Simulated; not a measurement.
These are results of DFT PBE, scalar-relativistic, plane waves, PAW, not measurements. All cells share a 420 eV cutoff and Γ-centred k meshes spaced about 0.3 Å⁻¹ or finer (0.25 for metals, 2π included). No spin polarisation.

A search over trial structures of HfMg2O4 gave this relaxed cell.

```yaml
crystal:
  lattice:
    - [-3.05097, 3.15682, 4.37522]
    - [3.05097, -3.15682, 4.37522]
    - [3.05097, 3.15682, -4.37522]
  atoms:
    - { symbol: Mg, position: [0.61450, 0.86450, 0.75000] }
    - { symbol: Mg, position: [0.38550, 0.13550, 0.25000] }
    - { symbol: Mg, position: [0.00000, 0.50000, 0.00000] }
    - { symbol: Mg, position: [0.00000, 0.00000, 0.50000] }
    - { symbol: Hf, position: [0.50000, 0.50000, 0.00000] }
    - { symbol: Hf, position: [0.00000, 0.50000, 0.50000] }
    - { symbol: O, position: [0.75296, 0.73392, 0.48096] }
    - { symbol: O, position: [0.75296, 0.27199, 0.01904] }
    - { symbol: O, position: [0.21937, 0.73666, 0.48272] }
    - { symbol: O, position: [0.75394, 0.73666, 0.01728] }
    - { symbol: O, position: [0.78063, 0.26334, 0.51728] }
    - { symbol: O, position: [0.24606, 0.26334, 0.98272] }
    - { symbol: O, position: [0.24704, 0.72801, 0.98096] }
    - { symbol: O, position: [0.24704, 0.26608, 0.51904] }
```

Q: Does it survive phonon and random-displacement tests?

A: As far as tested, yes. The phonons at Γ show no imaginary mode. After random moves of the atoms it relaxes back. Other q points weren't tested. The optical modes at Γ run from 77 to 657 cm⁻¹ without the long-range field that lifts LO modes in polar insulators. Mg on a site of symmetry mm2 is surrounded by 4 O at 2.02–2.04 Å; Mg on a site of symmetry 2/m is surrounded by 6 O at 2.12–2.16 Å, 2 Mg at 3.05 Å and 4 Hf at 3.10 Å; Hf is surrounded by 6 O at 2.07–2.12 Å, 4 Mg at 3.10 Å and 2 Hf at 3.16 Å; O on its first site has 1 Mg at 2.04 Å, 2 Hf at 2.12 Å and 1 Mg at 2.16 Å; 1 more site not described.

These runs have no spin–orbit coupling, which can matter for Hf.

Wall times, where recorded: PBE cell relaxation (14 atoms), 5.2 min on one thread; PBE phonon run, 37 min on 3 threads. They ran on Intel Xeon at 2.7 GHz. Launch command of the longer: `dft run input.yaml --threads 3 --pin off --max-ram 7680MiB --backend cpu --events-out ev --progress --plain --runs-dir out`. The times give a sense of scale, and aren't a controlled comparison. The hosts were shared, so the times are rough. The program was a development build.
